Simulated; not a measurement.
The guess for La₂O was made by a generator: random cell by space group and Wyckoff sites (P3m1, No. 156). The dimensions are guesses.

```cif
data_structure
_symmetry_space_group_name_H-M 'P3m1'
_symmetry_Int_Tables_number 156
_cell_length_a 4.9547
_cell_length_b 4.9547
_cell_length_c 4.0733
_cell_angle_alpha 90.000
_cell_angle_beta 90.000
_cell_angle_gamma 120.000
_cell_volume 86.60
loop_
_atom_site_label
_atom_site_type_symbol
_atom_site_symmetry_multiplicity
_atom_site_Wyckoff_symbol
_atom_site_fract_x
_atom_site_fract_y
_atom_site_fract_z
_atom_site_occupancy
La1 La 1 a 0.00000 0.00000 0.22358 1
La2 La 1 c 0.66667 0.33333 0.51886 1
O1 O 1 a 0.00000 0.00000 0.71412 1
```

All numbers below come from DFT PBE, scalar-relativistic, plane waves, PAW. Cutoff 420 eV, Gaussian smearing, Γ-centred meshes. Cell and atoms relax first on a coarse mesh, the cell is then made exact in the group found at 0.06 to 0.08 Å, and last on a converged mesh; the steps can't lower the symmetry of their start. No spin polarisation.

A guess keeps its type if space group and coordination stay and the shape of the cell changes little (axis ratios within about 15 %, angles within 6°); the volume may change.

Q: Does it keep its structure type, or change into something else?

A: It doesn't keep its type. The symmetry goes from P3m1 (No. 156) to P-6m2 (No. 187). The volume per atom shrinks by 4.8 %, from 28.9 to 27.5 Å³. The shortest distance goes from 2.00 Å (La–O) to 2.35 Å (La–O). Counting neighbours within 15 % of an atom's shortest distance, the start has La 2/6, O 2 and the end La 2/3, O 3. In detail, at the end La on its first site is surrounded by 2 O at 2.88 Å, 6 La at 3.72 Å and 6 La at 4.06 Å; around La on its second site lie 3 O at 2.35 Å, 6 La at 3.72 Å and 6 La at 4.06 Å; O is surrounded by 3 La at 2.35 Å and 2 La at 2.88 Å.

```cif
data_structure
_symmetry_space_group_name_H-M 'P 1'
_symmetry_Int_Tables_number 1
_cell_length_a 4.0644
_cell_length_b 4.0644
_cell_length_c 5.7652
_cell_angle_alpha 90.000
_cell_angle_beta 90.000
_cell_angle_gamma 120.000
_cell_volume 82.48
loop_
_atom_site_label
_atom_site_type_symbol
_atom_site_fract_x
_atom_site_fract_y
_atom_site_fract_z
_atom_site_occupancy
La1 La 0.66667 0.33333 0.00000 1
La2 La 0.33333 0.66667 0.50000 1
O1 O 0.66667 0.33333 0.50000 1
```

The last run used a 12×12×6 mesh (in the run's order of axes) for its 3-atom cell and Gaussian smearing of 0.10 eV. Symmetry constrained the relaxation, so the result can be a saddle point. Another cell of the same search, in P4/mmm, lies 49 meV/atom lower, so this cell isn't the stable form at this level.

In counts of neighbours, a slash parts the counts of unlike sites.

Timing: 3 of the runs behind this (PBE cell relaxation; inputs of 3 atoms) took 31 to 36 s of wall time each, on one thread of Intel Xeon 6975P-C (Granite Rapids). Launch command: `dft run input.yaml --threads 1 --pin off --max-ram 2560MiB --backend cpu --events-out ev --progress --plain --runs-dir out`. The hosts were shared, so the times are rough. The program was a development build.
